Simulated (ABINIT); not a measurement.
The system is CuO.

```xyz
2
Lattice="2.8363 0.0000 0.0000 -1.4182 2.4563 0.0000 0.0000 0.0000 2.7681" Properties=species:S:1:pos:R:3 pbc="T T T"
Cu    0.0000    0.0000    0.0000
O     1.4182    0.8188    1.3841
```

Measurements of this composition are mostly on another form, of space group No. 15.

- Program: ABINIT 10.8.3 (patched build)
- Task: single point
- Functional: PBE
- Potentials or basis: JTH PAW PBE v2.0
- Cutoff: 707 eV
- k mesh: 11 × 11 × 10
- Occupations: fermi-dirac, width 0.05 eV
- Spin: no spin polarisation

On this cell: pressure -0.8 GPa; largest force under 0.003 eV/Å; band gap on the k mesh none (metal or under the smearing width).

The same run follows on a disturbed copy (atoms moved at random, drawn with an rms of 0.05 Å):

```
Cu O
1.0
     2.83633    0.00000    0.00000
    -1.41816    2.45633    0.00000
     0.00000    0.00000    2.76811
Cu O
1 1
Direct
  0.01187 0.00460 0.98089
  0.64528 0.32784 0.50761
```

Problem. What does the disturbed cell give?

Solution. The energy (extrapolated to zero smearing) moves by +3.0 meV/atom; pressure 0.1 GPa; largest force 0.284 eV/Å; band gap on the k mesh none (metal or under the smearing width).

Forces on the atoms (eV/Å):
```
Cu   0.048 -0.028  0.279
O   -0.048  0.028 -0.279
```

Stress tensor (GPa, compression positive):
```
 3.68 -0.36 -0.78
-0.36  3.30 -0.29
-0.78 -0.29 -6.64
```

Caveats: an odd number of electrons without spin polarisation forces a metal; a magnetic or distorted state may lie lower; the run has no spin polarisation; semilocal functionals often make such compounds metallic where correlation or magnetic order opens a gap, which also shifts bond lengths.

Of two timed runs behind this (PBE single point; inputs of 2 atoms), the shorter needed 13 s of wall time and the longer 67 s, on 4 MPI ranks of Arm Neoverse V2. Launch command: `mpirun --bind-to none -np 4 abinit run.abi > log 2>&1`. The hosts were shared with other jobs, which can slow a run.
